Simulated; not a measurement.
# AgCl: LDA, GGA and meta-GGA on one cell

How much do pressure and electronic structure of AgCl hang on the functional? The cell is held and solved under LDA, PBEsol, r²SCAN. Some runs scale the volume too.

Program: an electronic-structure code. Level of theory: DFT, scalar-relativistic, functionals as named in each step. These are calculated values, not measurements.

1 further run of the same task is left out (set aside as unsound or not needed).

**What was measured.**

A printed reference work, data compilation reports, for a bulk crystal of AgCl: band gap 3.249 eV (indirect).

The runs below are set against these values where they give the same quantity.

### 1 The structure to begin with

Symmetry: Fm-3m, No. 225, cubic system. The conventional cell has a = 5.610 Å, b = 5.610 Å, c = 5.610 Å, α = 90.00°, β = 90.00°, γ = 90.00°. Ag (site symmetry m-3m) has 6 Cl at 2.81 Å as nearest neighbours. Cl (site symmetry m-3m) is surrounded by 6 Ag at 2.81 Å.

As a file:

```
CELL_PARAMETERS angstrom
0.00000 2.80520 2.80520
2.80520 0.00000 2.80520
2.80520 2.80520 0.00000
ATOMIC_POSITIONS crystal
Ag 0.00000 0.00000 0.00000
Cl 0.50000 0.50000 0.50000
```

Atoms are numbered in the order of the input: Ag1, Cl2.

### 2 LDA, LAPW

Input file input.yaml:

```yaml
crystal:
  lattice:
    - [0.0, 2.8052039935, 2.8052039935]
    - [2.8052039935, 0.0, 2.8052039935]
    - [2.8052039935, 2.8052039935, 0.0]
  atoms:
    - { symbol: Ag, position: [0.0, 0.0, 0.0] }
    - { symbol: Cl, position: [0.5, 0.5, 0.5] }
kpoints:
  mp_grid: { grid: [12, 12, 12] }
  band_path:
    path:
      - [0.0, 0.0, 0.0]
      - [0.5, 0.0, 0.5]
      - [0.625, 0.25, 0.625]
      - [0.375, 0.375, 0.75]
      - [0.0, 0.0, 0.0]
      - [0.5, 0.5, 0.5]
      - [0.5, 0.25, 0.75]
      - [0.5, 0.0, 0.5]
    npoints: 5
scf:
  occupations: { method: fermi_dirac, width: 0.08 }
hamiltonian:
  xc: lda
  pseudopotentials: { kind: all_electron, lapw: { basis_error: 0.0005 } }
output:
  forces: true
  stress: true
  eigenvalues: true
```

Run with:

```
dft run input.yaml --threads 1 --pin off --max-ram 2048MiB --backend cpu --events-out ev --progress --plain --runs-dir out
```

The program printed (excerpt; [...] marks lines left out):

```text
LAPW: plane waves up to 7.636 Å⁻¹, error target 5.0e-4 eV per atom; small_component_spin mean_spin; Cl in spheres of 1.263 Å, 15 of its electrons in bands, Dirac shells []; Ag in spheres of 1.542 Å, 19 of its electrons in bands, Dirac shells []
[...]
Pseudopotentials: kind: all_electron
Pseudopotential: Ag, LAPW, valence charge 19, Koelling and Harmon's equation, gaussian nucleus
Pseudopotential: Cl, LAPW, valence charge 15, Koelling and Harmon's equation, gaussian nucleus
Functional definition: SPW92
[...]
Crystal: 2 atoms, lattice volume = 44.149 Å³
Basis set: ecut = 222.13610694006263 eV, 331 PW (Γ), exchange–correlation at level 2
Bands: 21, of which v1, the nominal top of the filled ones, is band 17 counted from 1 (16 counted from 0)
Symmetry: 48 space group operations
Space group: Fm-3m (ITA 225), of the structure as read, at distance tolerance 3.5e-5 Å
k-points: 72 of 1728
[...]
SCF iter   1: F=—  HF=-157047.468146 eV  |F-HF|=—  |Δ(HF+E_count)|=         —  Δρ=1.88e-2  dr2=3.20e-1  ethr=9.38e-4  ⟨swp⟩=2.1  Hψ=10000  notcnv=0
[...]
the basis was enlarged: its passes take 83.0 KiB over the memory plan, 1 of 1 planned eigensolver slots
[...]
SCF iter   7: F=-157047.297667 eV  HF=-157047.297667 eV  |F-HF|=0.00e0  |Δ(HF+E_count)|=   3.81e-8  Δρ=1.91e-6  dr2=8.64e-10  ethr=3.88e-10  ⟨swp⟩=2.0  Hψ=4396  notcnv=0
[...]
NSCF: frozen V_eff on 36 k-points
SCF converged after 7 iterations
Free energy (F): -157047.297667 eV
[...]
E sigma→0 (E₀):  -157047.297567 eV
Entropy (-TS):   -0.000200 eV (-0.100 meV/atom)
Fermi energy:    8.594286 eV
[...]
--- Forces (eV/Å), atoms counted from 1 ---
  atom   1  Ag    -0.00000000    -0.00000000    -0.00000000
  atom   2  Cl     0.00000000     0.00000000    -0.00000000
[...]
--- Stress (GPa, compression-positive) ---
       -6.746912      -0.000000       0.000000
       -0.000000      -6.746912       0.000000
        0.000000       0.000000      -6.746912
  P = ⅓ Tr σ = -6.7469 GPa (-67.469 kbar)
--- Band table (eV; the first three rows and the last of 72) ---
  k-point 0: bands = ["-236.6742", "-176.5672", "-176.5672", "-176.5672", "-81.3788", "-44.9788", "-44.9788", "-44.9788", "-6.7453", "5.7192", "5.7192", "5.7192", "5.7543", "5.7543", "5.9339", "5.9339", "5.9339", "8.7235", "18.6822", "18.6822", "18.6822"]
[...]
```

Wall time 14 s (1 thread of Arm Neoverse V1, shared host).

Read from it: pressure -6.75 GPa; gap 0.62 eV, indirect from L to Γ.

### 3 LDA, PAW

input.yaml: that of step 2 with these lines changed.

```diff
@@ -25,3 +25,3 @@
   xc: lda
-  pseudopotentials: { kind: all_electron, lapw: { basis_error: 0.0005 } }
+  pseudopotentials: { kind: paw }
 output:
@@ -30 +30,2 @@
   eigenvalues: true
+  efg: { contact_densities: true }
```

Run with:

```
dft run input.yaml --threads 1 --pin off --max-ram 2048MiB --backend cpu --events-out ev --progress --plain --runs-dir out
```

The program printed (excerpt; [...] marks lines left out):

```text
Ag: output.efg is read without spin–orbit coupling, which moves field gradients at and beside such atoms by some per cent and up to a factor of two; PAW files take it under magnetization.noncollinear and magnetization.spin_orbit
[...]
Pseudopotentials: kind: paw
Pseudopotential: Ag, paw, valence charge 19, recommended cutoff 420 eV (normal)
Pseudopotential: Cl, paw, valence charge 7, recommended cutoff 420 eV (normal)
[... 1 set-up line as earlier in the session ...]
[...]
Crystal: 2 atoms, lattice volume = 44.149 Å³
Basis set: ecut = 420 eV, 869 PW (Γ)
Bands: 17, of which v1, the nominal top of the filled ones, is band 13 counted from 1 (12 counted from 0)
[... 2 set-up lines as earlier in the session ...]
k-points: 72 of 1728
[...]
  atom   1  Ag    -0.00000000     0.00000000     0.00000000
  atom   2  Cl     0.00000000    -0.00000000     0.00000000
[...]
--- Stress (GPa, compression-positive) ---
       -6.753944       0.000000       0.000000
        0.000000      -6.753944       0.000000
        0.000000      -0.000000      -6.753944
  P = ⅓ Tr σ = -6.7539 GPa (-67.539 kbar)
--- PAW observables at the nuclei: V_zz in 10²¹ V/m², potentials from the cell's mean, atoms counted from 1 ---
  atom   1  Ag V_zz =    -0.000000   η = 0.0000   by run symmetry: forbidden
            electrostatic potential = -7474.830977 V   contact ρ = 944480.079317 e/Å³
  atom   2  Cl V_zz =    -0.000000   η = 0.0000   by run symmetry: forbidden
            electrostatic potential = -1777.119830 V   contact ρ = 23908.608993 e/Å³
--- Band table (eV; the first three rows and the last of 72) ---
  k-point 0: bands = ["-82.2857", "-45.8786", "-45.8786", "-45.8786", "-7.6347", "4.8381", "4.8381", "4.8381", "4.8733", "4.8733", "5.0512", "5.0512", "5.0512", "7.8390", "17.7983", "17.7983", "17.7983"]
[...]
```

Run time: 5.1 s. Hardware: 1 thread of Arm Neoverse V1, shared host.

This run gives: pressure -6.75 GPa; gap 0.62 eV, indirect from L to Γ.

### 4 LDA, LAPW, volume × 1.04

Input file input.yaml:

```yaml
crystal:
  lattice:
    - [0.0, 2.8421188056, 2.8421188056]
    - [2.8421188056, 0.0, 2.8421188056]
    - [2.8421188056, 2.8421188056, 0.0]
  atoms:
    - { symbol: Ag, position: [0.0, 0.0, 0.0] }
    - { symbol: Cl, position: [0.5, 0.5, 0.5] }
kpoints:
  mp_grid: { grid: [12, 12, 12] }
scf:
  occupations: { method: fermi_dirac, width: 0.08 }
hamiltonian:
  xc: lda
  pseudopotentials: { kind: all_electron, lapw: { basis_error: 0.0005 } }
output:
  forces: true
  stress: true
  eigenvalues: true
```

Run with:

```
dft run input.yaml --threads 1 --pin off --max-ram 2048MiB --backend cpu --events-out ev --progress --plain --runs-dir out
```

The program printed (excerpt; [...] marks lines left out):

```text
LAPW: plane waves up to 7.534 Å⁻¹, error target 5.0e-4 eV per atom; small_component_spin mean_spin; Cl in spheres of 1.282 Å, 15 of its electrons in bands, Dirac shells []; Ag in spheres of 1.560 Å, 19 of its electrons in bands, Dirac shells []
[...]
[... 4 set-up lines as earlier in the session ...]
[...]
Crystal: 2 atoms, lattice volume = 45.915 Å³
Basis set: ecut = 216.26198484329043 eV, 331 PW (Γ), exchange–correlation at level 2
Bands: 21, of which v1, the nominal top of the filled ones, is band 17 counted from 1 (16 counted from 0)
[... 1 set-up line as earlier in the session ...]
Space group: Fm-3m (ITA 225), of the structure as read, at distance tolerance 3.6e-5 Å
k-points: 72 of 1728
[...]
the basis was enlarged: its passes take 83.0 KiB over the memory plan, 1 of 1 planned eigensolver slots
[...]
SCF iter   7: F=-157047.217224 eV  HF=-157047.217224 eV  |F-HF|=2.04e-10  |Δ(HF+E_count)|=   5.49e-8  Δρ=2.05e-6  dr2=1.07e-9  ethr=4.91e-10  ⟨swp⟩=2.0  Hψ=4396  notcnv=0
[...]
SCF converged after 7 iterations
Free energy (F): -157047.217224 eV
[...]
E sigma→0 (E₀):  -157047.217125 eV
Entropy (-TS):   -0.000198 eV (-0.099 meV/atom)
Fermi energy:    7.941474 eV
[...]
--- Forces (eV/Å), atoms counted from 1 ---
  atom   1  Ag     0.00000000    -0.00000000     0.00000000
  atom   2  Cl     0.00000000     0.00000000     0.00000000
[...]
--- Stress (GPa, compression-positive) ---
       -7.793220       0.000000       0.000000
        0.000000      -7.793220       0.000000
        0.000000       0.000000      -7.793220
  P = ⅓ Tr σ = -7.7932 GPa (-77.932 kbar)
--- Band table (eV; the first three rows and the last of 72) ---
[... band rows left out ...]
[...]
```

It took 12 s on 1 thread of Arm Neoverse V1, shared host.

Result: pressure -7.79 GPa; gap on the k mesh 0.64 eV.

### 5 LDA, PAW, volume × 1.04

input.yaml: that of step 4 with these lines changed.

```diff
@@ -14,3 +14,3 @@
   xc: lda
-  pseudopotentials: { kind: all_electron, lapw: { basis_error: 0.0005 } }
+  pseudopotentials: { kind: paw }
 output:
@@ -19 +19,6 @@
   eigenvalues: true
+  efg: { contact_densities: true }
+  write_density: true
+  write_potential: true
+  elf: true
+  volumetric_format: npy
```

Run with:

```
dft run input.yaml --threads 1 --pin off --max-ram 2048MiB --backend cpu --events-out ev --progress --plain --runs-dir out
```

The program printed (excerpt; [...] marks lines left out):

```text
Ag: output.efg is read without spin–orbit coupling, which moves field gradients at and beside such atoms by some per cent and up to a factor of two; PAW files take it under magnetization.noncollinear and magnetization.spin_orbit
[...]
[... 4 set-up lines as earlier in the session ...]
[...]
Crystal: 2 atoms, lattice volume = 45.915 Å³
Basis set: ecut = 420 eV, 893 PW (Γ)
Bands: 17, of which v1, the nominal top of the filled ones, is band 13 counted from 1 (12 counted from 0)
[... 2 set-up lines as earlier in the session ...]
k-points: 72 of 1728
[...]
  atom   1  Ag    -0.00000000    -0.00000000     0.00000000
  atom   2  Cl     0.00000000    -0.00000000    -0.00000000
[...]
--- Stress (GPa, compression-positive) ---
       -7.798454       0.000000      -0.000000
       -0.000000      -7.798454      -0.000000
        0.000000       0.000000      -7.798454
  P = ⅓ Tr σ = -7.7985 GPa (-77.985 kbar)
--- PAW observables at the nuclei: V_zz in 10²¹ V/m², potentials from the cell's mean, atoms counted from 1 ---
  atom   1  Ag V_zz =    -0.000000   η = 0.0000   by run symmetry: forbidden
            electrostatic potential = -7474.262572 V   contact ρ = 944477.789276 e/Å³
  atom   2  Cl V_zz =    +0.000000   η = 0.0000   by run symmetry: forbidden
            electrostatic potential = -1776.601595 V   contact ρ = 23908.628323 e/Å³
--- Band table (eV; the first three rows and the last of 72) ---
  k-point 0: bands = ["-82.8052", "-46.3975", "-46.3975", "-46.3975", "-8.0185", "4.3512", "4.3512", "4.3512", "4.3841", "4.3841", "4.5759", "4.5759", "4.5759", "7.2248", "17.1841", "17.1841", "17.1841"]
[...]
```

Wall time 5.3 s (1 thread of Arm Neoverse V1, shared host).

Result: pressure -7.80 GPa; gap on the k mesh 0.64 eV.

### 6 PBEsol, LAPW

Input file input.yaml:

```yaml
crystal:
  lattice:
    - [0.0, 2.8052039935, 2.8052039935]
    - [2.8052039935, 0.0, 2.8052039935]
    - [2.8052039935, 2.8052039935, 0.0]
  atoms:
    - { symbol: Ag, position: [0.0, 0.0, 0.0] }
    - { symbol: Cl, position: [0.5, 0.5, 0.5] }
kpoints:
  mp_grid: { grid: [12, 12, 12] }
  band_path:
    path:
      - [0.0, 0.0, 0.0]
      - [0.5, 0.0, 0.5]
      - [0.625, 0.25, 0.625]
      - [0.375, 0.375, 0.75]
      - [0.0, 0.0, 0.0]
      - [0.5, 0.5, 0.5]
      - [0.5, 0.25, 0.75]
      - [0.5, 0.0, 0.5]
    npoints: 5
scf:
  occupations: { method: fermi_dirac, width: 0.08 }
hamiltonian:
  xc: pbesol
  pseudopotentials: { kind: all_electron, lapw: { basis_error: 0.0005 } }
output:
  forces: true
  stress: true
  eigenvalues: true
```

Run with:

```
dft run input.yaml --threads 1 --pin off --max-ram 2048MiB --backend cpu --events-out ev --progress --plain --runs-dir out
```

The program printed (excerpt; [...] marks lines left out):

```text
LAPW: plane waves up to 7.636 Å⁻¹, error target 5.0e-4 eV per atom; small_component_spin mean_spin; Cl in spheres of 1.263 Å, 15 of its electrons in bands, Dirac shells []; Ag in spheres of 1.542 Å, 19 of its electrons in bands, Dirac shells []
[...]
[... 3 set-up lines as earlier in the session ...]
Functional definition: PBEsol
[...]
Crystal: 2 atoms, lattice volume = 44.149 Å³
Basis set: ecut = 222.1824799594575 eV, 331 PW (Γ), exchange–correlation at level 2
Bands: 21, of which v1, the nominal top of the filled ones, is band 17 counted from 1 (16 counted from 0)
[... 2 set-up lines as earlier in the session ...]
k-points: 72 of 1728
[...]
the basis was enlarged: its passes take 182.9 KiB over the memory plan, 1 of 1 planned eigensolver slots
[...]
SCF iter   7: F=-157128.065632 eV  HF=-157128.065632 eV  |F-HF|=2.74e-9  |Δ(HF+E_count)|=   2.81e-7  Δρ=1.85e-6  dr2=1.02e-9  ethr=4.87e-10  ⟨swp⟩=3.0  Hψ=4618  notcnv=0
[...]
NSCF: frozen V_eff on 36 k-points
SCF converged after 7 iterations
Free energy (F): -157128.065632 eV
[...]
E sigma→0 (E₀):  -157128.065576 eV
Entropy (-TS):   -0.000111 eV (-0.055 meV/atom)
Fermi energy:    8.854616 eV
[...]
--- Forces (eV/Å), atoms counted from 1 ---
  atom   1  Ag     0.00000000     0.00000000    -0.00000000
  atom   2  Cl     0.00000000    -0.00000000    -0.00000000
[...]
--- Stress (GPa, compression-positive) ---
       -3.949325       0.000000       0.000000
        0.000000      -3.949325      -0.000000
        0.000000      -0.000000      -3.949325
  P = ⅓ Tr σ = -3.9493 GPa (-39.493 kbar)
--- Band table (eV; the first three rows and the last of 72) ---
[... band rows left out ...]
[...]
```

Wall time 15 s (1 thread of Arm Neoverse V1, shared host).

Read from it: pressure -3.95 GPa; gap 0.75 eV, indirect from L to Γ.

### 7 PBEsol, PAW

input.yaml: that of step 6 with these lines changed.

```diff
@@ -25,3 +25,3 @@
   xc: pbesol
-  pseudopotentials: { kind: all_electron, lapw: { basis_error: 0.0005 } }
+  pseudopotentials: { kind: paw }
 output:
@@ -30 +30,2 @@
   eigenvalues: true
+  efg: { contact_densities: true }
```

Run with:

```
dft run input.yaml --threads 1 --pin off --max-ram 2048MiB --backend cpu --events-out ev --progress --plain --runs-dir out
```

The program printed (excerpt; [...] marks lines left out):

```text
Ag: output.efg is read without spin–orbit coupling, which moves field gradients at and beside such atoms by some per cent and up to a factor of two; PAW files take it under magnetization.noncollinear and magnetization.spin_orbit
[...]
[... 4 set-up lines as earlier in the session ...]
[...]
Crystal: 2 atoms, lattice volume = 44.149 Å³
Basis set: ecut = 420 eV, 869 PW (Γ), exchange–correlation on 54×54×54 points (8 copies of the dense FFT grid, shifted against one another)
Bands: 17, of which v1, the nominal top of the filled ones, is band 13 counted from 1 (12 counted from 0)
[... 2 set-up lines as earlier in the session ...]
k-points: 72 of 1728
[...]
  atom   1  Ag    -0.00000000     0.00000000    -0.00000000
  atom   2  Cl     0.00000000    -0.00000000     0.00000000
[...]
--- Stress (GPa, compression-positive) ---
       -3.953743      -0.000000      -0.000000
       -0.000000      -3.953743       0.000000
        0.000000      -0.000000      -3.953743
  P = ⅓ Tr σ = -3.9537 GPa (-39.537 kbar)
--- PAW observables at the nuclei: V_zz in 10²¹ V/m², potentials from the cell's mean, atoms counted from 1 ---
  atom   1  Ag V_zz =    -0.000000   η = 0.0000   by run symmetry: forbidden
            electrostatic potential = -7474.860787 V   contact ρ = 946927.501901 e/Å³
  atom   2  Cl V_zz =    +0.000000   η = 0.0000   by run symmetry: forbidden
            electrostatic potential = -1776.917999 V   contact ρ = 24020.451894 e/Å³
--- Band table (eV; the first three rows and the last of 72) ---
  k-point 0: bands = ["-82.1257", "-45.6829", "-45.6829", "-45.6829", "-7.4919", "5.0834", "5.0834", "5.0834", "5.1196", "5.1196", "5.2336", "5.2336", "5.2336", "8.1674", "18.0151", "18.0151", "18.0151"]
[...]
```

Wall time 5 s (1 thread of Arm Neoverse V1, shared host).

Result: pressure -3.95 GPa; gap 0.74 eV, indirect from L to Γ.

### 8 PBEsol, LAPW, volume × 1.04

Input file input.yaml:

```yaml
crystal:
  lattice:
    - [0.0, 2.8421188056, 2.8421188056]
    - [2.8421188056, 0.0, 2.8421188056]
    - [2.8421188056, 2.8421188056, 0.0]
  atoms:
    - { symbol: Ag, position: [0.0, 0.0, 0.0] }
    - { symbol: Cl, position: [0.5, 0.5, 0.5] }
kpoints:
  mp_grid: { grid: [12, 12, 12] }
scf:
  occupations: { method: fermi_dirac, width: 0.08 }
hamiltonian:
  xc: pbesol
  pseudopotentials: { kind: all_electron, lapw: { basis_error: 0.0005 } }
output:
  forces: true
  stress: true
  eigenvalues: true
```

Run with:

```
dft run input.yaml --threads 1 --pin off --max-ram 2048MiB --backend cpu --events-out ev --progress --plain --runs-dir out
```

The program printed (excerpt; [...] marks lines left out):

```text
LAPW: plane waves up to 7.534 Å⁻¹, error target 5.0e-4 eV per atom; small_component_spin mean_spin; Cl in spheres of 1.282 Å, 15 of its electrons in bands, Dirac shells []; Ag in spheres of 1.560 Å, 19 of its electrons in bands, Dirac shells []
[...]
[... 4 set-up lines as earlier in the session ...]
[...]
Crystal: 2 atoms, lattice volume = 45.915 Å³
Basis set: ecut = 216.2865288074326 eV, 331 PW (Γ), exchange–correlation at level 2
Bands: 21, of which v1, the nominal top of the filled ones, is band 17 counted from 1 (16 counted from 0)
[... 2 set-up lines as earlier in the session ...]
k-points: 72 of 1728
[...]
the basis was enlarged: its passes take 182.9 KiB over the memory plan, 1 of 1 planned eigensolver slots
[...]
SCF iter   7: F=-157128.015228 eV  HF=-157128.015228 eV  |F-HF|=3.55e-9  |Δ(HF+E_count)|=   3.54e-7  Δρ=1.98e-6  dr2=1.26e-9  ethr=6.02e-10  ⟨swp⟩=3.0  Hψ=4595  notcnv=0
[...]
SCF converged after 7 iterations
Free energy (F): -157128.015228 eV
[...]
E sigma→0 (E₀):  -157128.015175 eV
Entropy (-TS):   -0.000106 eV (-0.053 meV/atom)
Fermi energy:    8.206947 eV
[...]
--- Forces (eV/Å), atoms counted from 1 ---
  atom   1  Ag    -0.00000000     0.00000000    -0.00000000
  atom   2  Cl     0.00000000    -0.00000000    -0.00000000
[...]
--- Stress (GPa, compression-positive) ---
       -5.138341      -0.000000      -0.000000
       -0.000000      -5.138341      -0.000000
       -0.000000      -0.000000      -5.138341
  P = ⅓ Tr σ = -5.1383 GPa (-51.383 kbar)
--- Band table (eV; the first three rows and the last of 72) ---
[... band rows left out ...]
[...]
```

Wall time 13 s (1 thread of Arm Neoverse V1, shared host).

This run gives: pressure -5.14 GPa; gap on the k mesh 0.77 eV.

### 9 PBEsol, PAW, volume × 1.04

input.yaml: that of step 8 with these lines changed.

```diff
@@ -14,3 +14,3 @@
   xc: pbesol
-  pseudopotentials: { kind: all_electron, lapw: { basis_error: 0.0005 } }
+  pseudopotentials: { kind: paw }
 output:
@@ -19 +19,6 @@
   eigenvalues: true
+  efg: { contact_densities: true }
+  write_density: true
+  write_potential: true
+  elf: true
+  volumetric_format: npy
```

Run with:

```
dft run input.yaml --threads 1 --pin off --max-ram 2048MiB --backend cpu --events-out ev --progress --plain --runs-dir out
```

The program printed (excerpt; [...] marks lines left out):

```text
Ag: output.efg is read without spin–orbit coupling, which moves field gradients at and beside such atoms by some per cent and up to a factor of two; PAW files take it under magnetization.noncollinear and magnetization.spin_orbit
[...]
[... 4 set-up lines as earlier in the session ...]
[...]
Crystal: 2 atoms, lattice volume = 45.915 Å³
Basis set: ecut = 420 eV, 893 PW (Γ), exchange–correlation on 54×54×54 points (8 copies of the dense FFT grid, shifted against one another)
Bands: 17, of which v1, the nominal top of the filled ones, is band 13 counted from 1 (12 counted from 0)
[... 2 set-up lines as earlier in the session ...]
k-points: 72 of 1728
[...]
  atom   1  Ag    -0.00000000     0.00000000     0.00000000
  atom   2  Cl     0.00000000    -0.00000000    -0.00000000
[...]
--- Stress (GPa, compression-positive) ---
       -5.141589      -0.000000       0.000000
       -0.000000      -5.141589       0.000000
        0.000000       0.000000      -5.141589
  P = ⅓ Tr σ = -5.1416 GPa (-51.416 kbar)
--- PAW observables at the nuclei: V_zz in 10²¹ V/m², potentials from the cell's mean, atoms counted from 1 ---
  atom   1  Ag V_zz =    +0.000000   η = 0.0000   by run symmetry: forbidden
            electrostatic potential = -7474.295700 V   contact ρ = 946925.166572 e/Å³
  atom   2  Cl V_zz =    +0.000000   η = 0.0000   by run symmetry: forbidden
            electrostatic potential = -1776.407693 V   contact ρ = 24020.445075 e/Å³
--- Band table (eV; the first three rows and the last of 72) ---
  k-point 0: bands = ["-82.6420", "-46.1991", "-46.1991", "-46.1991", "-7.8724", "4.5985", "4.5985", "4.5985", "4.6326", "4.6326", "4.7619", "4.7619", "4.7619", "7.5606", "17.4084", "17.4084", "17.4084"]
[...]
```

It took 5 s on 1 thread of Arm Neoverse V1, shared host.

Read from it: pressure -5.14 GPa; gap on the k mesh 0.76 eV.

[end of part 1 of 2]
